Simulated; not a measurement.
Bulk crystal (GdRh) after relaxation:

Space group Pm-3m (No. 221). a = 3.463 Å, b = 3.463 Å, c = 3.463 Å, α = 90.00°, β = 90.00°, γ = 90.00°
```json
{"atom": "Gd", "site": "1a", "symmetry": "m-3m", "x": "0.0000", "y": "0.0000", "z": "0.0000"}
{"atom": "Rh", "site": "1b", "symmetry": "m-3m", "x": "0.5000", "y": "0.5000", "z": "0.5000"}
```

Miller indices refer to the conventional cell of Pm-3m (No. 221), a = 3.463 Å, b = 3.463 Å, c = 3.463 Å, α = 90.00°, β = 90.00°, γ = 90.00°.

Consider the (100) slab of 6 planes, 8.7 Å thick with 15 Å of vacuum as cut; outer planes Gd (top) and Rh (bottom), all atoms relaxed.

Method: DFT PBE, scalar-relativistic, plane waves, PAW. Settings: cutoff 420 eV, Γ-centred mesh 10×10×1 on the computed 6-atom cell, Gaussian smearing of 0.10 eV; collinear spin with starting moments -0.1 7.7 -0.1 7.7 -0.1 7.7 μB; the SCF started from the saved density, moments and f occupations of an earlier run in this study. The cell repeats along c with a dipole correction in the vacuum.

The slab's inner planes relax by over 3 % too, so it holds no bulk-like region.

(1) Give the surface energy (mean of both faces).

(2) Predict the work function.

(3) Give the dipole of the slab along +c, per cell.

(4) Estimate the spin moments in spheres of the Gd atoms (bottom, middle, top).

(5) The top two planes lie 1.732 Å apart in the bulk. How does relaxation change this?

With no bulk-like middle, the error of these values can't be bounded.

The state reached may not be the lowest one. Spin-orbit coupling is left out, which matters for the bands of heavy elements. Without a Hubbard U the f levels lie too near the Fermi level, so gaps, band edges and the localisation of f electrons are unreliable. The CsCl structure is a prototype's; whether GdRh takes it wasn't checked.

## Answers

(1) 1.65 J/m².

(2) 3.34 eV (top), 4.19 eV (bottom).

(3) 0.0564 e·Å.

(4) 6.91, 6.96, 7.00 μB.

(5) The spacing becomes 1.530 Å (-11.7 %).

Worked out: the slab's 6 atoms lie 2.473 eV above the same atoms in the bulk. Shared over two faces of 11.99 Å² this is 103.1 meV/Å², and 1 eV/Å² is 16.02 J/m², which gives 1.65 J/m². The cut crosses 4 bonds a cell (neighbours within 10 % of the shortest distances), so each costs 0.62 eV on this count. The top two spacings change in opposite senses (-11.7 and +7.7 %). The faces differ by 0.85 eV because the slab carries a dipole: a dipole layer of p per area A shifts the vacuum level by e·p/(ε0·A) = 180.95 V·Å × 0.0564 e·Å / 11.99 Å² = 0.85 eV.

The lower work function lies on the Gd face, 3.34 eV against 4.19 eV on the Rh face, as expected from the electronegativities. Electropositive Gd gives up valence charge to the Rh beneath it, leaving the outer plane positive and lowering the barrier to emission, whereas outermost Rh has the opposite effect. The 11.7 % contraction at the Gd face fits this picture: Gd has lost its Rh neighbours on the vacuum side and probably strengthens its remaining Gd–Rh bonds by moving inward, helped by the attraction between the oppositely charged planes.

The Gd moments stay close to the value for a half-filled 4f shell, so the surface leaves the local moment essentially intact. Their slight rise towards the Gd face may reflect weaker 5d–4d mixing with Rh, which would leave the Gd valence electrons more easily polarised. Because the two terminations are created together, the surface energy doesn't show which of them is favoured; that would also depend on the chemical potentials of Gd and Rh.

Wall-clock times, where recorded: PBE cell relaxation (2 atoms), 23 s; PBE single point (2 runs, 2 to 6 atoms), 4.5 to 58 s each; PBE relaxation (6 atoms), 3.2 min. They ran on 2 threads of Intel Xeon Platinum 8488C (Sapphire Rapids). Launch command: `dft run input.yaml --threads 2 --pin off --max-ram 5632MiB --backend cpu --events-out ev --progress --plain --runs-dir out`. The times give a sense of scale, and aren't a controlled comparison. The hosts were shared with other jobs. The program was a development build.
